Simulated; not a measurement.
Theory: DFT PBE, scalar-relativistic, plane waves, PAW. All cells share a 420 eV cutoff and Γ-centred k meshes spaced at most about 0.3 Å⁻¹ (about 0.25 or finer for metals, 2π included). No spin polarisation.

Temperature and zero-point effects are left out.

Compare these two cells of Hf3ZrTe8, each relaxed at this level.

A.

```
CELL_PARAMETERS angstrom
7.94904 0.00000 0.00000
-3.97452 6.88407 0.00000
0.00000 0.00000 7.16906
ATOMIC_POSITIONS crystal
Zr 0.00000 0.00000 0.00000
Hf 0.00000 0.50000 0.00000
Hf 0.50000 0.00000 0.00000
Hf 0.50000 0.50000 0.00000
Te 0.33542 0.16771 0.75149
Te 0.33333 0.66667 0.75260
Te 0.83229 0.16771 0.75149
Te 0.83229 0.66458 0.75149
Te 0.16771 0.33542 0.24851
Te 0.16771 0.83229 0.24851
Te 0.66667 0.33333 0.24740
Te 0.66458 0.83229 0.24851
```

B.

```
CELL_PARAMETERS angstrom
3.97687 0.00000 0.00000
-1.98843 3.44407 0.00000
0.00000 0.00000 28.63766
ATOMIC_POSITIONS crystal
Zr 0.00000 0.00000 0.00000
Hf 0.00000 0.00000 0.24861
Hf 0.00000 0.00000 0.50000
Hf 0.00000 0.00000 0.75139
Te 0.66667 0.33333 0.18676
Te 0.66667 0.33333 0.43813
Te 0.66667 0.33333 0.68948
Te 0.66667 0.33333 0.93714
Te 0.33333 0.66667 0.06286
Te 0.33333 0.66667 0.31052
Te 0.33333 0.66667 0.56187
Te 0.33333 0.66667 0.81324
```

Problem. Which placement of the atoms is lower in energy, and by how much?

Solution. They are level within the accuracy (under 1 meV/atom apart). The two share one framework of sites and differ in which element sits where. A has Zr and Hf ordered on cadmium iodide sites, space group P-3m1 (No. 164), 32.7 Å³/atom and no gap on its mesh; B has Zr and Hf ordered on cadmium iodide sites, space group P-3m1 (No. 164), 32.7 Å³/atom and no gap. Counting Te atoms around Hf and Zr (those within 1.25 times the shortest such distance or 1.15 times the sum of covalent radii, 1.27 where that leaves under three), A and B both have Hf 6, Zr 6. Both come from invented guesses. Shaken at random and relaxed again, A came back.

For metals, differences of a few meV/atom aren't resolved. Weakly bound directions are ill-defined at this level, which has no dispersion term (P-3m1 at 32.7 Å³/atom), and this can change margins and order among such cells. These runs have no spin–orbit coupling, which can matter for Hf and Te.
